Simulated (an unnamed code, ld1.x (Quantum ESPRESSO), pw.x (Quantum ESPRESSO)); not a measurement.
F (Z = 9): does the PAW potential hold in the solid?

- Element: F (Z = 9)
- Generator: ld1.x (Quantum ESPRESSO) 7.5
- Type: PAW
- Functional: PBE
- Relativity: scalar-relativistic
- Frozen core: [He]
- Valence charge: 7
- Reference configuration: 2s2 2p5
- Partial waves: 2s (bound): rcut 0.65, rcutus 0.80 bohr; 2s channel at 2.2 Ry: rcut 0.65, rcutus 0.80 bohr; 2p (bound): rcut 0.80, rcutus 0.95 bohr; 2p channel at -0.35 Ry: rcut 0.80, rcutus 0.95 bohr; 3d channel at 0.45 Ry: rcut 0.80, rcutus 1.05 bohr; 3d channel at 1.25 Ry: rcut 0.80, rcutus 1.05 bohr
- Local potential: all-electron potential smoothed inside 0.70 bohr (lloc = -1)
- Core correction: none
- Augmentation charge: BG, radius 0.65 bohr

Crystal test: fcc F in pw.x 7.5, no spin, 16³ k-points, Fermi–Dirac smearing 0.01 Ry, cutoffs 170/900 Ry. The lattice is a test structure that the element need not adopt, and mesh and smearing are coarse.

pw.x input:

```
&control
  calculation='scf', prefix='x', pseudo_dir='./', outdir='./tmp', tstress=.true., disk_io='low'
/
&system
  ibrav=0, nat=1, ntyp=1, ecutwfc=170, ecutrho=900, nbnd=11,
  occupations='smearing', smearing='fd', degauss=0.01
/
&electrons
  conv_thr=1e-09, mixing_beta=0.4, electron_maxstep=70
/
ATOMIC_SPECIES
F 1.0 F.UPF
CELL_PARAMETERS angstrom
  0.00000000 1.73375442 1.73375442
  1.73375442 0.00000000 1.73375442
  1.73375442 1.73375442 0.00000000
ATOMIC_POSITIONS crystal
F 0.0000 0.0000 0.0000
K_POINTS automatic
16 16 16 0 0 0
```

```bash
pw.x < F.scf.in > F.scf.out
```

**Question.** How does the run end?

**Answer.** Failed (cdiaghg: S matrix not positive definite). The atomic test gives a lowest overlap eigenvalue of -9.16 in the d channel. The ghost test of this file was not conclusive. Its overlap operator is not positive definite. Atomic configuration tests: test run stopped at test 4 of 7 (negative rho). The log shows:

```
Message from routine setup:
     using ibrav=0 with symmetry is DISCOURAGED, use correct ibrav instead
     lattice parameter (alat)  =       4.6334  a.u.
     unit-cell volume          =      70.3379 (a.u.)^3
     number of electrons       =         7.00
     number of Kohn-Sham states=           11
     kinetic-energy cutoff     =     170.0000  Ry
     charge density cutoff     =     900.0000  Ry
     scf convergence threshold =      1.0E-09
     Exchange-correlation= SLA  PW   PBX  PBC
     number of k points=   145  Fermi-Dirac smearing, width (Ry)=  0.0100
     negative rho (up, down):  1.516E-04 0.000E+00
     iteration #  1     ecut=   170.00 Ry     beta= 0.40
     Error in routine cdiaghg (36):
     S matrix not positive definite
```
